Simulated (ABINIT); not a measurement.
Input of an ABINIT 10.8.3 (patched build) run:

The input run.py:

```python
import json, os
import numpy as np
from ase.units import GPa
from ase.calculators.abinit import Abinit, AbinitProfile
from ase import Atoms

atoms = Atoms(['Nb', 'W'],
              cell=[[0.0, 2.67934, 2.67934], [2.67934, 0.0, 2.67934], [2.67934, 2.67934, 0.0]],
              scaled_positions=[[0.0, 0.0, 0.0], [0.5, 0.5, 0.5]],
              pbc=True)

profile = AbinitProfile(command='abinit', pp_paths=[os.path.abspath('pseudos')])
params = dict(
    pps='pawxml', xc='PBE',
    ecut=435.3822,
    pawecutdg=870.7644,
    pawxcdev=0,
    kptopt=1,
    ngkpt=[9, 9, 9],
    nshiftk=1,
    shiftk=[0.0, 0.0, 0.0],
    ixc=11,
    nband=18,
    occopt=3,
    tsmear=0.05,
    nstep=100,
    tolvrs=1e-09,
    prtwf=0,
    prtden=0,
)

atoms.calc = Abinit(profile=profile, directory='run', **params)
energy = atoms.get_potential_energy()
forces = atoms.get_forces()
stress = atoms.get_stress()
print(f'energy {energy:.6f} eV')
print('forces (eV/A)')
print(np.round(forces, 5))
print('stress (GPa, Voigt, tension positive)', np.round(stress / GPa, 4))
json.dump(dict(energy=energy, forces=forces.tolist(), stress=stress.tolist(), cell=atoms.cell.tolist(), frac=atoms.get_scaled_positions(wrap=False).tolist()), open('results.json', 'w'))
```

Potentials or basis: JTH PAW PBE v2.0.

The run is started by

```sh
$ python run.py
```

Estimate the pressure.

-0.7 GPa.

Predict the band gap on the k mesh.

none (metal or under the smearing width).

The run has no spin-orbit coupling, so splittings on W are missing.

Cost: the PBE single point behind this (2 atoms in its input) took 25 s on one thread of Arm Neoverse V1. The host was shared with other jobs.
